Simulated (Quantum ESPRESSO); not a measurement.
Slab: Ni2C, a slab with vacuum.

```
Ni C
1.0
     2.49200    0.00000    0.00000
    -1.24600    2.15814    0.00000
     0.00000    0.00000   21.30200
Ni C
4 2
Direct
  0.00000 0.00000 0.30514
  0.33333 0.66667 0.40062
  0.66667 0.33333 0.49610
  0.00000 0.00000 0.59159
  0.00000 0.00000 0.69486
  0.33333 0.66667 0.69486
```

The cell was built by a generator and needn't be a form met in nature.

Below is the output of Quantum ESPRESSO 7.5 for this cell. Logs are shortened: lines on timing, memory, paths and dates and some standing lists are left out, and cuts for length are marked.

```text
This program is part of the open-source Quantum ESPRESSO suite
     for quantum simulation of materials; please cite
[... 9 lines left out ...]
     --------------------
     sticks:   dense  smooth     PW     G-vecs:    dense   smooth      PW
     Sum         595     595    169               101215   101215   15845

     Using Slab Decomposition

     bravais-lattice index     =            0
     lattice parameter (alat)  =       4.7092  a.u.
     unit-cell volume          =     773.1143 (a.u.)^3
     number of atoms/cell      =            6
     number of atomic types    =            2
     number of electrons       =        80.00
     number of Kohn-Sham states=           55
     kinetic-energy cutoff     =      98.0000  Ry
     charge density cutoff     =     392.0000  Ry
     scf convergence threshold =      1.2E-09
     mixing beta               =       0.3000
     number of iterations used =            8  plain     mixing
     Exchange-correlation= SLA  PW   NOGX NOGC
                           (   1   4   0   0   0   0   0)

     celldm(1)=   4.709198  celldm(2)=   0.000000  celldm(3)=   0.000000
     celldm(4)=   0.000000  celldm(5)=   0.000000  celldm(6)=   0.000000

     crystal axes: (cart. coord. in units of alat)
               a(1) = (   1.000000   0.000000   0.000000 )
               a(2) = (  -0.500000   0.866025   0.000000 )
               a(3) = (   0.000000   0.000000   8.548154 )

     reciprocal axes: (cart. coord. in units 2 pi/alat)
               b(1) = (  1.000000  0.577350 -0.000000 )
               b(2) = (  0.000000  1.154701  0.000000 )
[... 465 lines left out ...]
    14.3456  15.1639  16.0807  16.1125  17.2582  17.4245  17.7981

 ------ SPIN DOWN ----------

          k = 0.0000 0.0000 0.0000 ( 12721 PWs)   bands (ev):

   -96.2475 -96.2219 -96.1265 -95.9366 -57.0999 -56.9971 -56.9285 -56.9285
   -56.9128 -56.9029 -56.9029 -56.8179 -56.8179 -56.6746 -56.6746 -56.6098
   -14.2777  -3.6803  -2.5480  -1.0710   0.6019   1.3607   1.8962   1.8962
     3.8897   3.9639   4.1398   4.1398   4.2284   4.2284   4.2698   4.3337
     4.3337   4.4965   4.4965   5.2120   5.2120   5.3447   5.3447   5.6806
     5.6806   5.7472   5.9629   5.9629   8.0820  10.0291  10.6899  11.9885
    13.0704  13.0704  13.2513  15.2493  15.6300  16.1050  17.0039
[... 33 lines left out ...]
   -96.2233 -96.2034 -96.1059 -95.9158 -57.0967 -57.0809 -57.0278 -56.9900
   -56.9707 -56.9572 -56.9386 -56.9132 -56.8557 -56.8247 -56.7125 -56.5946
   -10.6628  -6.2446  -1.1777   0.3843   1.3142   1.7063   2.2202   2.4683
     2.6485   3.0189   3.6119   4.0312   4.1292   4.3154   4.5607   4.8415
     4.9233   5.4368   5.5430   5.8101   5.8496   5.8527   5.9459   6.0136
     6.1169   6.3642   7.7018   8.4979  10.2668  12.1788  12.7497  13.4564
    14.1833  15.0066  15.7548  16.0506  16.9856  17.7334  18.0511

          k = 0.0000-0.5774 0.0000 ( 12632 PWs)   bands (ev):

   -96.2207 -96.2015 -96.1038 -95.9136 -57.1123 -57.0927 -57.0295 -56.9939
   -56.9751 -56.9663 -56.9424 -56.9141 -56.8596 -56.8399 -56.7165 -56.5930
    -9.1279  -8.1208  -1.4058   1.2877   1.7771   1.8099   2.3342   2.3767
     2.5548   2.8379   3.5099   3.9614   4.1943   4.2653   4.8046   4.8158
     5.0467   5.4573   5.8898   5.9623   6.0190   6.0863   6.1371   6.1465
     6.2774   7.3206   8.2841   8.5694   9.0844  12.0682  12.2527  12.9571
    14.2327  15.3285  16.6429  16.8517  17.2703  17.6846  18.5055
[... 73 lines left out ...]
   -96.2178 -96.1994 -96.1013 -95.9111 -57.0752 -57.0610 -57.0454 -57.0156
   -56.9954 -56.9826 -56.9435 -56.9161 -56.9123 -56.8056 -56.7747 -56.5910
    -8.4204  -6.7609  -5.1157   2.4073   2.5913   2.6611   2.7227   2.9161
     3.0220   3.1578   3.3404   3.6899   3.7859   3.9993   4.0832   4.3394
     4.3873   4.9841   5.0519   5.2679   5.7243   5.8366   5.8925   6.0190
     6.6176   9.4265  10.2230  11.3714  12.1928  12.3889  13.3458  13.7249
    14.5324  15.3152  16.1870  16.2088  17.3682  17.5117  17.8562

     the Fermi energy is     5.8528 ev

!    total energy              =   -1365.33545698 Ry
     estimated scf accuracy    <          5.3E-10 Ry
     smearing contrib. (-TS)   =      -0.00148711 Ry
     internal energy E=F+TS    =   -1365.33396987 Ry

     The total energy is F=E-TS. E is the sum of the following terms:
     one-electron contribution =   -9628.10309007 Ry
     hartree contribution      =    4832.12362157 Ry
     xc contribution           =    -177.73211034 Ry
     ewald contribution        =    3608.37760897 Ry

     total magnetization       =     2.60 Bohr mag/cell
     absolute magnetization    =     2.91 Bohr mag/cell

     convergence has been achieved in  23 iterations

     Forces acting on atoms (cartesian axes, Ry/au):

     atom    1 type  1   force =     0.00000000    0.00000000    0.02883994
     atom    2 type  1   force =     0.00000000    0.00000000   -0.00206314
     atom    3 type  1   force =     0.00000000   -0.00000000   -0.00126668
     atom    4 type  1   force =     0.00000000    0.00000000   -0.00536716
     atom    5 type  2   force =     0.00000000    0.00000000   -0.01353238
     atom    6 type  2   force =     0.00000000    0.00000000   -0.00661056

     Total force =     0.033064     Total SCF correction =     0.000232

     Computing stress (Cartesian axis) and pressure

          total   stress  (Ry/bohr**3)                   (kbar)     P=      -83.49
  -0.00059470   0.00000000   0.00000000          -87.48        0.00        0.00
   0.00000000  -0.00059470  -0.00000000            0.00      -87.48       -0.00
   0.00000000  -0.00000000  -0.00051330            0.00       -0.00      -75.51

=------------------------------------------------------------------------------=
   JOB DONE.
=------------------------------------------------------------------------------=
```

**Question.** Write the input and the command behind it.

**Answer.** Single point with LDA, collinear spin, ferromagnetic start. The files as run (others can give the same):

pw.in
```
&CONTROL
  calculation = 'scf'
  prefix = 'pwscf'
  outdir = './tmp'
  pseudo_dir = './pseudo'
  tprnfor = .true.
  tstress = .true.
  disk_io = 'nowf'
/
&SYSTEM
  ibrav = 0
  nat = 6
  ntyp = 2
  ecutwfc = 98
  nbnd = 55
  occupations = 'smearing'
  smearing = 'mv'
  degauss = 0.0110248
  nspin = 2
  starting_magnetization(1) = 0.0556
  starting_magnetization(2) = 0
/
&ELECTRONS
  conv_thr = 1.2d-09
  electron_maxstep = 120
  mixing_beta = 0.3
/
ATOMIC_SPECIES
Ni    58.6934 Ni.upf
C     12.0110 C.upf
CELL_PARAMETERS angstrom
   2.4920000000    0.0000000000    0.0000000000
  -1.2460000000    2.1581353062    0.0000000000
   0.0000000000    0.0000000000   21.3020000000
ATOMIC_POSITIONS crystal
Ni     0.0000000000    0.0000000000    0.3051356680
Ni     0.3333333333    0.6666666667    0.4006196601
Ni     0.6666666667    0.3333333333    0.4961036522
Ni     0.0000000000    0.0000000000    0.5915876444
C      0.0000000000    0.0000000000    0.6948643320
C      0.3333333333    0.6666666667    0.6948643320
K_POINTS automatic
10 10 1 0 0 0
```

Potentials or basis: PseudoDojo 0.4.1 SR LDA standard.
Launch:
```sh
$ OMP_NUM_THREADS=1 pw.x -in pw.in > pw.out
```

Run time: the LDA single point behind this (6 atoms in its input) took 5.8 min of wall time on one thread of Intel Xeon 6975P-C (Granite Rapids). The host was shared, so the time is rough.
